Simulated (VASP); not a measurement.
# BeTe in VASP: further runs

One slab, BeTe, is run at these levels: PBE+D3(BJ); tasks: single point.

Everything below comes from runs of VASP 6.6.1. Logs are shortened: lines on timing, memory, paths and dates and some standing lists are left out, and cuts for length are marked.

### 1 The structure

The cell holds a slab with vacuum, 2 atoms: a = 4.020 Å, b = 4.020 Å, c = 28.000 Å, α = 90.00°, β = 90.00°, γ = 120.00°.

The cell was built by a generator and needn't be a form met in nature.

### 2 Single point, PBE+D3(BJ)

Input file INCAR:

```
PREC = Accurate
ENCUT = 520
EDIFF = 1E-7
ISMEAR = 0
SIGMA = 0.02
LREAL = F
LASPH = T
NELM = 60
ALGO = Fast
ISIF = 2
LWAVE = F
LCHARG = T
LDIPOL = T
IDIPOL = 3
DIPOL = 0.5 0.5 0.500
GGA = PE
IVDW = 12
LELF = T
LVHAR = T
LVACPOTAV = T
NBANDS = 11
```

Input file KPOINTS:

```
regular mesh
0
Gamma
  9 9 1
```

Input file POSCAR:

```
BeTe
1.0
    4.0200000000      0.0000000000      0.0000000000
   -2.0100000000      3.4814221232      0.0000000000
    0.0000000000      0.0000000000     28.0000000000
Be Te
1 1
Direct
    0.3333333333      0.6666666667      0.5000000000
    0.6666666667      0.3333333333      0.5000000000
```

Potentials or basis: VASP PAW PBE potentials, release 64 (Be, Te).

The run is started by

```console
> cat potpaw_PBE.64/Be/POTCAR potpaw_PBE.64/Te/POTCAR > POTCAR
> mpirun -np 1 vasp_std > vasp.out
```

OUTCAR:

```text
PREC = Accurate
   ENCUT = 520
   EDIFF = 1E-7
   ISMEAR = 0
   LREAL = F
   LASPH = T
   NELM = 60
   ISIF = 2
   GGA = PE
   IVDW = 12
 IVDW          = 12

 ion  position               nearest neighbor table
   1  0.333  0.667  0.500-   2 2.32   2 2.32   2 2.32
   2  0.667  0.333  0.500-   1 2.32   1 2.32   1 2.32

  LATTYP: Found a hexagonal cell.
 ALAT       =     4.0200000000
 C/A-ratio  =     6.9651741294

  Lattice vectors:

 A1 = (   4.0200000000,   0.0000000000,   0.0000000000)
 A2 = (  -2.0100000000,   3.4814221232,   0.0000000000)
 A3 = (   0.0000000000,   0.0000000000,  28.0000000000)

Analysis of symmetry for initial positions (statically):
=====================================================================
 Subroutine PRICEL returns:
 Original cell was already a primitive cell.

 Routine SETGRP: Setting up the symmetry group for a
 hexagonal supercell.

 Subroutine GETGRP returns: Found 12 space group operations
 (whereof 12 operations were pure point group operations)
 out of a pool of 24 trial point group operations.

The static configuration has the point symmetry D_3h.

Analysis of symmetry for dynamics (positions and initial velocities):
=====================================================================
 Subroutine PRICEL returns:
 Original cell was already a primitive cell.

 Routine SETGRP: Setting up the symmetry group for a
 hexagonal supercell.

 Subroutine GETGRP returns: Found 12 space group operations
 (whereof 12 operations were pure point group operations)
 out of a pool of 24 trial point group operations.

The dynamic configuration has the point symmetry D_3h.

 Subroutine INISYM returns: Found 12 space group operations
 (whereof 12 operations are pure point group operations),
 and found     1 'primitive' translations

----------------------------------------------------------------------------------------

                                     Primitive cell

  volume of cell :     391.8689

  direct lattice vectors                    reciprocal lattice vectors
     4.020000000  0.000000000  0.000000000     0.248756219  0.143619470  0.000000000
    -2.010000000  3.481422123  0.000000000     0.000000000  0.287238940  0.000000000
     0.000000000  0.000000000 28.000000000     0.000000000  0.000000000  0.035714286

  length of vectors
     4.020000000  4.020000000 28.000000000     0.287238940  0.287238940  0.035714286

  position of ions in fractional coordinates (direct lattice)
     0.333333333  0.666666667  0.500000000
     0.666666667  0.333333333  0.500000000

  ion indices of the primitive-cell ions
   primitive index   ion index
                 1           1
                 2           2

----------------------------------------------------------------------------------------

 KPOINTS: regular mesh

Automatic generation of k-mesh.
 Grid dimensions read from file:
 generate k-points for:    9    9    1

 Generating k-lattice:

  Cartesian coordinates                     Fractional coordinates (reciprocal lattice)
     0.027639580  0.015957719  0.000000000     0.111111111  0.000000000  0.000000000
     0.000000000  0.031915438  0.000000000     0.000000000  0.111111111  0.000000000
     0.000000000  0.000000000  0.035714286     0.000000000  0.000000000  1.000000000

  Length of vectors
     0.031915438  0.031915438  0.035714286

  Shift w.r.t. Gamma in fractional coordinates (k-lattice)
     0.000000000  0.000000000  0.000000000

 Subroutine IBZKPT returns following result:
 ===========================================

 Found     12 irreducible k-points:

 Following reciprocal coordinates:
            Coordinates               Weight
  0.000000  0.000000  0.000000      1.000000
  0.111111  0.000000  0.000000      6.000000
  0.222222  0.000000  0.000000      6.000000
  0.333333  0.000000  0.000000      6.000000
  0.444444  0.000000  0.000000      6.000000
  0.111111  0.111111  0.000000      6.000000
  0.222222  0.111111  0.000000     12.000000
  0.333333  0.111111  0.000000     12.000000
  0.444444  0.111111  0.000000      6.000000
  0.222222  0.222222  0.000000      6.000000
  0.333333  0.222222  0.000000     12.000000
  0.333333  0.333333  0.000000      2.000000
   k-points           NKPTS =     12   k-points in BZ     NKDIM =     12   number of bands    NBANDS=     11
   number of dos      NEDOS =    301   number of ions     NIONS =      2
   total plane-waves  NPLWV = 189000
   dimension x,y,z NGX =    30 NGY =   30 NGZ =  210
   dimension x,y,z NGXF=    60 NGYF=   60 NGZF=  420
   ions per type =               1   1
   NGX,Y,Z   is equivalent  to a cutoff of  12.41, 12.41, 12.47 a.u.
   NGXF,Y,Z  is equivalent  to a cutoff of  24.81, 24.81, 24.94 a.u.
 SYSTEM =  unknown system
   PREC   = accura    normal or accurate (medium, high low for compatibility)
   ISTART =      0    job   : 0-new  1-cont  2-samecut
   ICHARG =      2    charge: 1-file 2-atom 10-const
   ISPIN  =      1    spin polarized calculation?
   LNONCOLLINEAR =      F non collinear calculations
   LSORBIT =      F    spin-orbit coupling
   LASPH  =      T    aspherical Exc in radial PAW
   ENCUT  =  520.0 eV  38.22 Ry    6.18 a.u.   7.47  7.47 52.06*2*pi/ulx,y,z
   NELM   =     60;   NELMIN=  2; NELMDL= -5     # of ELM steps
   EDIFF  = 0.1E-06   stopping-criterion for ELM
   LREAL  =      F    real-space projection
   EDIFFG = 0.1E-05   stopping-criterion for IOM
   NSW    =      0    number of steps for IOM
   IBRION =     -1    ionic relax: 0-MD 1-quasi-New 2-CG
   NFREE  =      0    steps in history (QN), initial steepest desc. (CG)
   ISIF   =      2    stress and relaxation
   ISYM   =      2    0-nonsym 1-usesym 2-fastsym
   POTIM  = 0.5000    time-step for ionic-motion
   TEBEG  =    0.0;   TEEND  =   0.0 temperature during run
   PSTRESS=    0.0 pullay stress
   NELECT =       8.0000    total number of electrons
   NUPDOWN=      -1.0000    fix difference up-down
   EMIN   =  10.00;   EMAX   =-10.00  energy-range for DOS
   EFERMI =   0.00;   METHOD = LEGACY
   ISMEAR =     0;   SIGMA  =   0.02  broadening in eV -4-tet -1-fermi 0-gaus
   EFERMI_NEDOS =   21; number of points for ismear=-14 and -15
   IALGO  =     68    algorithm
   IMIX   =      4    mixing-type and parameters
     AMIX     =   0.40;   BMIX     =  1.00
     AMIX_MAG =   1.60;   BMIX_MAG =  1.00
  volume/ion in A,a.u.               =     195.93      1322.23
  Fermi-wavevector in a.u.,A,eV,Ry     =   0.447429  0.845519  2.723793  0.200193
  Thomas-Fermi vector in A             =   1.426317
   LORBIT       =      0    0 simple, 1 ext, 2 COOP (PROOUT), +10 PAW based schemes
   GGA     = PE    functional components
   LHFCALC =     F    Hartree Fock is set to
   AEXX    =    0.0000 exact exchange contribution
   IVDW    =    12    specifies the selected vdW correction
   LEPSILON=     F    determine dielectric tensor
   LRPA    =     F    only Hartree local field effects (RPA)
 non-spin polarized calculation
 RMM-DIIS sequential band-by-band and
 Gauss-broadening in eV      SIGMA  =   0.02
  energy-cutoff  :      520.00
  volume of cell :      391.87
 maximum number of plane-waves:     10611
 NGX is ok and might be reduce to    30
   NGX = 15   NGY = 15   NGZ =105

 number of electron       8.0000000 magnetization

 dipolmoment           0.000000      0.000000     -0.000000 electrons x Angstroem

 Free energy of the ion-electron system (eV)
  ---------------------------------------------------
  ext. energy  EPLUGINS =         0.00000000
  ---------------------------------------------------
  free energy    TOTEN  =        -7.12992053 eV

  energy without entropy =       -7.12992053  energy(sigma->0) =       -7.12992053

 E-fermi :  -4.4543     XC(G=0):  -1.4756

 val. band max:       -4.5748516292   @ k =   0.3333   0.3333   0.0000
 cond. band min:      -1.5230430637   @ k =   0.3333   0.3333   0.0000
 fundamental gap:      3.0518085655
 Fermi energy:        -4.4542799826

 k-point     1 :       0.0000    0.0000    0.0000
  band No.  band energies     occupation
      1     -15.4197      2.00000
      2      -6.4201      2.00000
      3      -5.0209      2.00000
      4      -5.0209      2.00000
      5      -0.7654      0.00000
      6       0.2793      0.00000
      7       0.3220      0.00000
      8       0.3220      0.00000
      9       0.9254      0.00000
     10       1.2235      0.00000
     11       1.6425      0.00000

 k-point     2 :       0.1111    0.0000    0.0000
  band No.  band energies     occupation
      1     -15.3339      2.00000
      2      -6.2968      2.00000
      3      -5.7162      2.00000
      4      -5.2452      2.00000
      5      -0.4652      0.00000
      6       0.2694      0.00000
      7       0.7896      0.00000
      8       0.8176      0.00000
      9       1.0577      0.00000
     10       1.3772      0.00000
     11       2.1207      0.00000

 k-point     3 :       0.2222    0.0000    0.0000
  band No.  band energies     occupation
      1     -15.0964      2.00000
      2      -7.0154      2.00000
      3      -5.9429      2.00000
      4      -5.7112      2.00000
      5      -0.6045      0.00000
      6       0.6610      0.00000
      7       0.7946      0.00000
      8       1.6062      0.00000
      9       1.8308      0.00000
     10       2.0852      0.00000
     11       2.2041      0.00000

 k-point     4 :       0.3333    0.0000    0.0000
  band No.  band energies     occupation
      1     -14.7793      2.00000
      2      -8.1895      2.00000
      3      -6.1336      2.00000
      4      -5.4255      2.00000
      5      -0.8993      0.00000
      6      -0.4348      0.00000
      7       1.3854      0.00000
      8       2.2967      0.00000
      9       2.5970      0.00000
     10       3.0089      0.00000
     11       3.7666      0.00000

 k-point     5 :       0.4444    0.0000    0.0000
  band No.  band energies     occupation
      1     -14.5324      2.00000
      2      -8.8934      2.00000
      3      -6.3702      2.00000
      4      -4.9542      2.00000
      5      -1.3169      0.00000
      6      -1.0736      0.00000
      7       2.3529      0.00000
      8       3.2383      0.00000
      9       3.5919      0.00000
     10       3.6896      0.00000
     11       3.9510      0.00000

 k-point     6 :       0.1111    0.1111    0.0000
  band No.  band energies     occupation
      1     -15.1718      2.00000
      2      -6.5972      2.00000
      3      -6.0577      2.00000
      4      -5.6901      2.00000
      5      -0.0878      0.00000
      6       0.4938      0.00000
      7       0.7675      0.00000
      8       1.0879      0.00000
      9       1.5324      0.00000
     10       1.6802      0.00000
     11       2.3318      0.00000

 k-point     7 :       0.2222    0.1111    0.0000
  band No.  band energies     occupation
      1     -14.8909      2.00000
      2      -7.6916      2.00000
      3      -6.2656      2.00000
      4      -5.6162      2.00000
      5      -0.1312      0.00000
      6       0.0532      0.00000
      7       1.0885      0.00000
      8       1.7785      0.00000
      9       1.9957      0.00000
     10       2.2919      0.00000
     11       2.7005      0.00000

 k-point     8 :       0.3333    0.1111    0.0000
  band No.  band energies     occupation
      1     -14.5977      2.00000
      2      -8.5713      2.00000
      3      -6.6604      2.00000
      4      -5.0920      2.00000
      5      -0.9817      0.00000
      6      -0.3585      0.00000
      7       1.9483      0.00000
      8       2.7170      0.00000
      9       3.2053      0.00000
     10       3.3108      0.00000
     11       3.3919      0.00000

 k-point     9 :       0.4444    0.1111    0.0000
  band No.  band energies     occupation
      1     -14.4650      2.00000
      2      -8.9128      2.00000
      3      -6.7970      2.00000
      4      -4.8138      2.00000
      5      -1.4461      0.00000
      6      -0.4459      0.00000
      7       2.8053      0.00000
      8       2.9210      0.00000
      9       3.3148      0.00000
     10       4.1019      0.00000
     11       4.4219      0.00000

 k-point    10 :       0.2222    0.2222    0.0000
  band No.  band energies     occupation
      1     -14.6247      2.00000
      2      -8.2783      2.00000
      3      -7.0291      2.00000
      4      -5.1483      2.00000
      5      -0.7671      0.00000
      6       0.9763      0.00000
      7       1.6501      0.00000
      8       1.8536      0.00000
      9       2.4087      0.00000
     10       3.0551      0.00000
     11       3.1142      0.00000

 k-point    11 :       0.3333    0.2222    0.0000
  band No.  band energies     occupation
      1     -14.4257      2.00000
      2      -8.6466      2.00000
      3      -7.4901      2.00000
      4      -4.7382      2.00000
      5      -1.3760      0.00000
      6       1.0686      0.00000
      7       2.1135      0.00000
      8       2.6965      0.00000
      9       3.0647      0.00000
     10       3.9464      0.00000
     11       4.1202      0.00000

 k-point    12 :       0.3333    0.3333    0.0000
  band No.  band energies     occupation
      1     -14.3542      2.00000
      2      -8.4990      2.00000
      3      -7.9938      2.00000
      4      -4.5749      2.00000
      5      -1.5230      0.00000
      6       1.7390      0.00000
      7       2.2304      0.00000
      8       3.1268      0.00000
      9       3.3461      0.00000
     10       3.7885      0.00000
     11       4.5857      0.00000

------------------------ aborting loop because EDIFF is reached ----------------------------------------

 vacuum level on the upper side and lower side of the slab       (xc-potential included)        -0.072        -0.072

 Edisp (eV)   -0.28466

 E8    (eV) :    -0.1296

  FORCE on cell =-STRESS in cart. coord.  units (eV):
  Direction    XX          YY          ZZ          XY          YZ          ZX
  --------------------------------------------------------------------------------------
  -------------------------------------------------------------------------------------
  Total      -0.11957    -0.11957    -0.00146     0.00000    -0.00000     0.00000
  in kB      -0.48887    -0.48887    -0.00598     0.00000    -0.00000     0.00000
  external pressure =       -0.33 kB  Pullay stress =        0.00 kB

 VOLUME and BASIS-vectors are now :
 -----------------------------------------------------------------------------
  energy-cutoff  :      520.00
  volume of cell :      391.87
      direct lattice vectors                 reciprocal lattice vectors
     4.020000000  0.000000000  0.000000000     0.248756219  0.143619470  0.000000000
    -2.010000000  3.481422123  0.000000000     0.000000000  0.287238940  0.000000000
     0.000000000  0.000000000 28.000000000     0.000000000  0.000000000  0.035714286

 POSITION                                       TOTAL-FORCE (eV/Angst)
 -----------------------------------------------------------------------------------
     -0.00000      2.32095     14.00000        -0.000000      0.000000      0.000000
      2.01000      1.16047     14.00000         0.000000     -0.000000      0.000000
 -----------------------------------------------------------------------------------
    total drift:                                0.000000     -0.000000      0.000000

  FREE ENERGIE OF THE ION-ELECTRON SYSTEM (eV)
  ---------------------------------------------------
  free  energy   TOTEN  =        -7.4145795358 eV

  energy  without entropy=       -7.4145795358  energy(sigma->0) =       -7.41457954

 vacuum level on the upper side and lower side of the slab         1.163         1.163
```

Wall time 1.8 min (1 thread of Intel Xeon Platinum 8488C (Sapphire Rapids), shared host); peak memory 0.44 GiB.

Results:

```
Free energy                            : -7.4146 eV
Band gap on the k mesh                 : 3.05 eV, direct
Dispersion energy per atom             : -0.142 eV
Ionisation potential of the upper face : 5.74 eV
```

Levels at points of the mesh, in eV from the valence-band top:
| k point | band 2 | band 3 | band 4 | band 5 | band 6 | band 7 |
| --- | --- | --- | --- | --- | --- | --- |
| (0.00, 0.00, 0.00) | -1.85 | -0.45 | -0.45 | 3.81 | 4.85 | 4.90 |

Caveat: spin-orbit coupling is left out, which moves the levels of the heavy elements. A hybrid or GW would open this gap; PBE tends to underestimate it.

### 3 Single point, PBE+D3(BJ)

Input file INCAR:

```
  PREC = Accurate
  ENCUT = 520
  EDIFF = 1E-6
  ISMEAR = 0
  SIGMA = 0.02
  LREAL = F
  LASPH = T
  NELM = 80
  ALGO = Fast
  ISIF = 2
  LWAVE = F
  LCHARG = F
  LDIPOL = T
  IDIPOL = 3
  DIPOL = 0.5 0.5 0.500
  GGA = PE
  IVDW = 12
  NBANDS = 11
```

KPOINTS is that of step 2.

Input file POSCAR:

```
BeTe
1.0
    4.0200000000      0.0000000000      0.0000000000
   -2.0100000000      3.4814221232      0.0000000000
    0.0000000000      0.0000000000     28.0000000000
Be Te
1 1
Direct
    0.3333333333      0.6666666667      0.5153035714
    0.6666666667      0.3333333333      0.4846964286
```

Potentials or basis: VASP PAW PBE potentials, release 64 (Be, Te).

The run is started by

```console
> cat potpaw_PBE.64/Be/POTCAR potpaw_PBE.64/Te/POTCAR > POTCAR
> mpirun -np 1 vasp_std > vasp.out
```

It took 1.8 min on 1 thread of Intel Xeon Platinum 8488C (Sapphire Rapids), shared host; peak memory 0.48 GiB.

Results (log left out):

| Quantity | Value |
| --- | --- |
| Free energy | -7.0367 eV |
| Largest force | 1.445 eV/Å |
| Band gap on the k mesh | 2.10 eV, indirect (least direct gap 2.42 eV) |
| Dispersion energy per atom | -0.140 eV |

Forces in eV/Å, atoms in the order of the input:
```
Be   0.000  0.000 -1.445
Te   0.000  0.000  1.445
```

Levels at points of the mesh, in eV from the valence-band top:
```csv
k point,band 2,band 3,band 4,band 5,band 6,band 7
"(0.00, 0.00, 0.00)",-2.42,0.00,0.00,2.42,3.86,4.33
```

Caveat: spin-orbit coupling is left out, which moves the levels of the heavy elements.

[end of part 1 of 2]
